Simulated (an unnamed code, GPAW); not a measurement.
RbH: PBE in single-zeta orbitals, run from Python

These are simulated results from GPAW 26.7.0, not measurements. The cell was built from a prototype and was relaxed with r2SCAN in plane waves (unnamed code). Not every such cell is a known phase. All runs are without spin polarisation.

It is cubic, Fm-3m (No. 225); conventional cell a = 6.004 Å, 27.06 Å³ an atom. Around Rb lie 6 H at 3.00 Å; around H lie 6 Rb at 3.00 Å.

The basis is minimal: single zeta, one radial function for each shell that the log's basis lists. It describes the filled bands fairly and the empty ones poorly.

Input script:

```python
import json
from ase import Atoms
from gpaw import GPAW, PW, FermiDirac

atoms = Atoms(['Rb', 'H'],
              cell=[[0.0, 3.002121, 3.002121], [3.002121, 0.0, 3.002121], [3.002121, 3.002121, 0.0]],
              scaled_positions=[[-0.0, 0.0, 0.0], [0.5, 0.5, 0.5]],
              pbc=True)
calc = GPAW(mode='lcao', basis='sz(dzp)', h=0.2, xc='PBE', kpts={'size': (6, 6, 6), 'gamma': True},
            occupations=FermiDirac(0.02), maxiter=100, legacy_gpaw=True, txt='gpaw.txt')
atoms.calc = calc
res = {'energy': atoms.get_potential_energy(force_consistent=True)}
res['electrons'] = calc.get_number_of_electrons()
res['k'] = calc.get_ibz_k_points().tolist()
res['levels'] = [calc.get_eigenvalues(kpt=i).tolist() for i in range(len(res['k']))]
points = [[0.0, 0.0, 0.0], [0.5, 0.0, 0.5], [0.625, 0.25, 0.625], [0.375, 0.375, 0.75], [0.5, 0.5, 0.5], [0.5, 0.25, 0.75], [0.0, 0.0, 0.5]]
bands = calc.fixed_density(kpts=points, symmetry='off', txt='bands.txt')
res['points'] = [bands.get_eigenvalues(kpt=i).tolist() for i in range(len(points))]
json.dump(res, open('results.json', 'w'))
print('free energy (eV):', round(res['energy'], 5))
```

Command: `python run.py`.

The log gpaw.txt, trimmed of paths, versions and times, then the last line on the terminal. An iter line gives the energy in eV and the logarithms of the changes of orbitals (plane waves alone) and density (c: converged):

```
___ ___ ___ _ _ _
 |   |   |_  | | | |

 | | | | | . | | | |

 |__ |  _|___|_____|  26.7.0
 |___|_|

Input parameters:
  basis: sz(dzp)
  h: 0.2
  kpts: {gamma: True,
         size: (6, 6, 6)}
  maxiter: 100
  mode: lcao
  occupations: {fixmagmom: False,
                name: fermi-dirac,
                width: 0.02}
  xc: PBE

System changes: positions, numbers, cell, pbc, initial_charges, initial_magmoms

Initialize ...

species:
  Rb:
    name:    Rubidium
    Z:       37.0
    valence: 9
    core:    28
    charge:  0.0  # [|e|]
    compensation charges:
      type: gauss
      rc: 0.38  # [Å]
      lmax: 2
    cutoffs:
      filter: 2.43  # [Å]
      core: 1.99  # [Å]
    projectors
    | kind |    occ | energy [eV] | rcut [Å] |

    |------|--------|-------------|----------|

    |   4s |  2.000 |     -31.879 |    1.376 |

    |   5s |  1.000 |      -2.231 |    1.376 |

    |   4p |  6.000 |     -15.966 |    1.270 |

    |    p |        |      11.245 |    1.270 |

    |    d |        |       0.000 |    1.217 |

    LCAO basis set for Rb:
      Name: sz(dzp)
      Number of radial functions: 4
      Number of spherical harmonics: 8
        l=0, rc=4.6094 Bohr: 4s-sz confined orbital
        l=0, rc=13.4375 Bohr: 5s-sz confined orbital
        l=1, rc=5.6094 Bohr: 4p-sz confined orbital
        l=1, rc=16.0000 Bohr: 5p-sz confined orbital
      Number of RI-basis functions 0

  H:
    name:    Hydrogen
    Z:       1.0
    valence: 1
    core:    0
    charge:  0.0  # [|e|]
    compensation charges:
      type: gauss
      rc: 0.15  # [Å]
      lmax: 2
    cutoffs:
      filter: 0.85  # [Å]
      core: 0.53  # [Å]
    projectors
    | kind |    occ | energy [eV] | rcut [Å] |

    |------|--------|-------------|----------|

    |   1s |  1.000 |      -6.494 |    0.476 |

    |    s |        |      20.717 |    0.476 |

    |    p |        |       0.000 |    0.476 |

    LCAO basis set for H:
      Name: sz(dzp)
      Number of radial functions: 1
      Number of spherical harmonics: 1
        l=0, rc=6.4219 Bohr: 1s-sz confined orbital
      Number of RI-basis functions 0

Reference energy: -81115.842585  # eV

Spin-paired calculation

Convergence criteria:
 Maximum [total energy] change in last 3 cyles: 0.0005 eV / valence electron
 Maximum integral of absolute [dens]ity change: 0.0001 electrons / valence electron
 Maximum integral of absolute [eigenst]ate change: 4e-08 eV^2 / valence electron
 Maximum number of scf [iter]ations: 100
 (Square brackets indicate name in SCF output, whereas a 'c' in
 the SCF output indicates the quantity has converged.)

Symmetries present (total): 48

  ( 1  0  0)  ( 1  0  0)  ( 1  0  0)  ( 1  0  0)  ( 1  0 -1)  ( 1  0 -1)
  ( 1  0 -1)  ( 1 -1  0)  ( 0  1  0)  ( 0  0  1)  ( 1  0  0)  ( 1 -1  0)
  ( 1 -1  0)  ( 1  0 -1)  ( 0  0  1)  ( 0  1  0)  ( 1 -1  0)  ( 1  0  0)

  ( 1  0 -1)  ( 1  0 -1)  ( 1 -1  0)  ( 1 -1  0)  ( 1 -1  0)  ( 1 -1  0)
  ( 0  1 -1)  ( 0  0 -1)  ( 1  0  0)  ( 1  0 -1)  ( 0 -1  1)  ( 0 -1  0)
  ( 0  0 -1)  ( 0  1 -1)  ( 1  0 -1)  ( 1  0  0)  ( 0 -1  0)  ( 0 -1  1)

  ( 0  1  0)  ( 0  1  0)  ( 0  1  0)  ( 0  1  0)  ( 0  1 -1)  ( 0  1 -1)
  ( 1  0  0)  ( 0  1 -1)  ( 0  0  1)  (-1  1  0)  ( 1  0 -1)  ( 0  1  0)
  ( 0  0  1)  (-1  1  0)  ( 1  0  0)  ( 0  1 -1)  ( 0  0 -1)  (-1  1  0)

  ( 0  1 -1)  ( 0  1 -1)  ( 0  0  1)  ( 0  0  1)  ( 0  0  1)  ( 0  0  1)
  ( 0  0 -1)  (-1  1  0)  ( 1  0  0)  ( 0  1  0)  ( 0 -1  1)  (-1  0  1)
  ( 1  0 -1)  ( 0  1  0)  ( 0  1  0)  ( 1  0  0)  (-1  0  1)  ( 0 -1  1)

  ( 0  0 -1)  ( 0  0 -1)  ( 0  0 -1)  ( 0  0 -1)  ( 0 -1  1)  ( 0 -1  1)
  ( 1  0 -1)  ( 0  1 -1)  ( 0 -1  0)  (-1  0  0)  ( 1 -1  0)  ( 0  0  1)
  ( 0  1 -1)  ( 1  0 -1)  (-1  0  0)  ( 0 -1  0)  ( 0 -1  0)  (-1  0  1)

  ( 0 -1  1)  ( 0 -1  1)  ( 0 -1  0)  ( 0 -1  0)  ( 0 -1  0)  ( 0 -1  0)
  ( 0 -1  0)  (-1  0  1)  ( 1 -1  0)  ( 0  0 -1)  ( 0 -1  1)  (-1  0  0)
  ( 1 -1  0)  ( 0  0  1)  ( 0 -1  1)  (-1  0  0)  ( 1 -1  0)  ( 0  0 -1)

  (-1  1  0)  (-1  1  0)  (-1  1  0)  (-1  1  0)  (-1  0  1)  (-1  0  1)
  ( 0  1  0)  ( 0  1 -1)  (-1  0  1)  (-1  0  0)  ( 0  0  1)  ( 0 -1  1)
  ( 0  1 -1)  ( 0  1  0)  (-1  0  0)  (-1  0  1)  ( 0 -1  1)  ( 0  0  1)

  (-1  0  1)  (-1  0  1)  (-1  0  0)  (-1  0  0)  (-1  0  0)  (-1  0  0)
  (-1  1  0)  (-1  0  0)  ( 0  0 -1)  ( 0 -1  0)  (-1  1  0)  (-1  0  1)
  (-1  0  0)  (-1  1  0)  ( 0 -1  0)  ( 0  0 -1)  (-1  0  1)  (-1  1  0)

216 k-points: 6 x 6 x 6 Monkhorst-Pack grid + [1/12,1/12,1/12]
16 k-points in the irreducible part of the Brillouin zone
       k-points in crystal coordinates                weights
   0:     0.00000000    0.00000000    0.00000000          1/216
   1:     0.16666667    0.16666667    0.00000000          6/216
   2:     0.16666667    0.16666667    0.16666667          8/216
   3:     0.33333333    0.16666667    0.16666667         12/216
   4:     0.33333333    0.33333333   -0.33333333         12/216
   5:     0.33333333    0.33333333    0.00000000          6/216
   6:     0.33333333    0.33333333    0.16666667         24/216
   7:     0.33333333    0.33333333    0.33333333          8/216
   8:     0.50000000    0.33333333   -0.33333333         24/216
   9:     0.50000000    0.33333333   -0.16666667         12/216
          ...
  15:     0.50000000    0.50000000    0.50000000          4/216

Wave functions: LCAO
  Diagonalizer: Serial LAPACK
  Atomic Correction: dense with blas
  Data-type: complex

Occupation numbers: Fermi-Dirac:
  width: 0.0200  # eV

Eigensolver
   LCAO using direct dense diagonalizer

Densities:
  Coarse grid: 16*16*16 grid
  Fine grid: 32*32*32 grid
  Total Charge: 0.000000

Density mixing:
  Method: separate
  Backend: msr1
  Linear mixing parameter: 0.05
  old densities: 10
  Width of damping distribution: 1.1
  Damping of long wavelength oscillations: 20

Hamiltonian:
  XC and Coulomb potentials evaluated on a 32*32*32 grid
  Using the PBE Exchange-Correlation functional
  Interpolation: tri-quintic (5. degree polynomial)
  Poisson solver: FastPoissonSolver using
    Stencil: 12*3+1=37 point O(h^6) finite-difference Laplacian
    FFT axes: [np.int64(0), np.int64(1), np.int64(2)]
    FST axes: []

XC parameters: PBE with 2 nearest neighbor stencil

Total number of cores used: 1

Number of atoms: 2
Number of atomic orbitals: 9
Number of bands in calculation: 6
Number of valence electrons: 10
Bands to converge: occupied
Positions:
   0 Rb     0.000000    0.000000    0.000000    ( 0.0000,  0.0000,  0.0000)
   1 H      3.002121    3.002121    3.002121    ( 0.0000,  0.0000,  0.0000)

Unit cell:
           periodic     x           y           z      points  spacing
  1. axis:    yes    0.000000    3.002121    3.002121    16     0.2167
  2. axis:    yes    3.002121    0.000000    3.002121    16     0.2167
  3. axis:    yes    3.002121    3.002121    0.000000    16     0.2167

  Lengths:   4.245640   4.245640   4.245640
  Angles:   60.000000  60.000000  60.000000

Effective grid spacing dv^(1/3) = 0.2364

iter:   1    -5.005131        c
iter:   2    -4.854883        c -0.98
iter:   3    -4.064782        c -1.01
iter:   4    -4.065264        c -1.93
iter:   5    -4.067504c       c -2.08
iter:   6    -4.067471c       c -3.17
iter:   7    -4.067469c       c -3.60
iter:   8    -4.067469c       c -4.47c

Converged after 8 iterations.

Energy contributions relative to reference atoms: (reference = -81115.842585)

Kinetic:         -5.368911
Potential:       +5.672806
External:        +0.000000
XC:              -4.394214
Entropy (-ST):   -0.000000
Local:           +0.022849
SIC:             +0.000000
--------------------------
Free energy:     -4.067469
Extrapolated:    -4.067469

Showing only first 2 kpts
 Kpt  Band  Eigenvalues  Occupancy
  0     3     -9.32250    2.00000
  0     4     -0.79285    2.00000
  0     5      8.25327    0.00000

  1     3     -9.35616    2.00000
  1     4     -0.30611    2.00000
  1     5      7.83480    0.00000

Fermi level: 1.81337

Gap: 3.446 eV
Transition (v -> c):
  (s=0, k=15, n=4, [0.50, 0.50, 0.50]) -> (s=0, k=15, n=5, [0.50, 0.50, 0.50])
No difference between direct/indirect transitions

free energy (eV): -4.06747
```

The gap in the log is over the mesh alone; results.json adds the listed points. PBE in single-zeta orbitals gives a gap of 3.45 eV. On the same cell, plane-wave PBE (unnamed code, 8×8×8 k points and the special points) gives a gap of 2.91 eV and r2SCAN a gap of 3.32 eV; on shared hosts these took about 1.3 and 3.8 core-seconds on the 2-atom cell. Semilocal gaps usually lie below measured ones.
